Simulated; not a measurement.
## Structure optimisation: caesium, A15

Level of theory: DFT, RPBE, plane waves (420 eV) with PAW, scalar-relativistic. (PAW data from PBE, frozen cores regenerated.)

k-point mesh 3×3×3, Fermi-Dirac smearing 0.1 eV, no spin polarisation. Cell and atoms relax.

Starting structure:

```yaml
crystal:
  lattice:
    - [9.59584, 0.00000, 0.00000]
    - [0.00000, 9.59584, 0.00000]
    - [0.00000, 0.00000, 9.59584]
  atoms:
    - { symbol: Cs, position: [0.00000, 0.00000, 0.00000] }
    - { symbol: Cs, position: [0.50000, 0.50000, 0.50000] }
    - { symbol: Cs, position: [0.25000, 0.00000, 0.50000] }
    - { symbol: Cs, position: [0.75000, 0.00000, 0.50000] }
    - { symbol: Cs, position: [0.50000, 0.25000, 0.00000] }
    - { symbol: Cs, position: [0.50000, 0.75000, 0.00000] }
    - { symbol: Cs, position: [0.00000, 0.50000, 0.25000] }
    - { symbol: Cs, position: [0.00000, 0.50000, 0.75000] }
```

What cell does the relaxation end in?

Pm-3n with a = 10.194 Å; 132.41 Å³ per atom against 110.45 at the start (19.9 %).

How much energy does the relaxation gain?

25.3 meV per atom.

Path of the relaxation (the plane waves are chosen anew near the end, which can shift the energy a little):

| step | E − E(final) (meV/atom) | V (Å³/atom) | P (GPa) | max force (eV/Å) |
| --- | --- | --- | --- | --- |
| 0 | 25.29 | 110.448 | 0.41 | 0.000 |
| 1 | 20.67 | 112.383 | 0.36 | 0.000 |
| 2 | 0.74 | 129.171 | 0.05 | 0.000 |
| 3 | 0.16 | 132.410 | 0.01 | 0.000 |
| 4 | 0.00 | 132.410 | 0.01 | 0.000 |

The RPBE relaxation behind this (8 atoms in its input) needed 23 s on 4 threads of Arm Neoverse V1, with a peak memory of 1.6 GiB. Command: `dft run input.yaml --threads 4 --pin off --max-ram 8192MiB --backend cpu --events-out ev --progress --plain --runs-dir out`. The host was shared with other jobs. The program was a development build.
